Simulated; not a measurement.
## Lu₂Si₂O polymorphs, one row open

Method: DFT PBE, scalar-relativistic, plane waves, PAW. Settings: cutoff 420 eV, Γ-centred meshes spaced at most about 0.3 Å⁻¹, and about 0.25 Å⁻¹ or finer for metals (2π included), Gaussian smearing. No spin polarisation.

Temperature and zero-point effects are left out. Rows are sorted by volume; energies count from the lowest form computed. Coordination counts Lu or Si atoms around O (for each partner element, those within 1.25 times its shortest distance or 1.15 times the sum of covalent radii, where it is the nearest in units of that sum or under 1.3; a plus sign parts groups by distance over the sum of covalent radii).

| row | form | source | atoms | coordination | V (Å³/atom) | gap on mesh (eV) | ΔE (meV/atom) |
| --- | --- | --- | --- | --- | --- | --- | --- |
| 1 | P4/mmm | invented | 5 | O 8 | 16.6 | 0 | ? |
| 2 | I4/mmm | invented | 5 | O 8 | 17.4 | 0 | 218 |
| 3 | I4/mmm | invented | 5 | O 2 | 18.1 | 0 | 187 |
| 4 | I4/mmm | invented | 5 | O 2+8 | 21.1 | 0 | 715 |
| 5 | P3m1 | invented | 5 | O 3 | 21.6 | 0 | 0 |
| 6 | P4/nmm | invented | 10 | O 4+1 | 25.6 | 0 | 335 |

The cell of row 1:

```xyz
5
Lattice="3.0017 0.0000 0.0000 0.0000 3.0017 0.0000 0.0000 0.0000 9.2211" Properties=species:S:1:pos:R:3 pbc="T T T"
Lu    1.5009    1.5009    1.5455
Lu    1.5009    1.5009    7.6757
Si    0.0000    0.0000    3.4363
Si    0.0000    0.0000    5.7848
O     0.0000    0.0000    0.0000
```

Question: Estimate the missing energy, and say where the row ranks.

Answer: 133 meV/atom, which puts it above row 5 and below row 3. Counting Lu or Si atoms around O, row 1 has O 8 and the lowest form (row 5) has O 3. Row 1 holds Si–Si pairs (shortest 2.35 Å); in the lowest form (row 5) the shortest Si–Si distance is 3.41 Å.

An observed structure of this formula, if there is one, may be missing.

Weakly bound directions are ill-defined at this level, which has no dispersion term (P3m1), and this can change margins and order among such cells. Cells relaxed within their symmetry can be saddle points. Some structure types and database cells were kept out of the candidates from the start, so a known form may be missing.
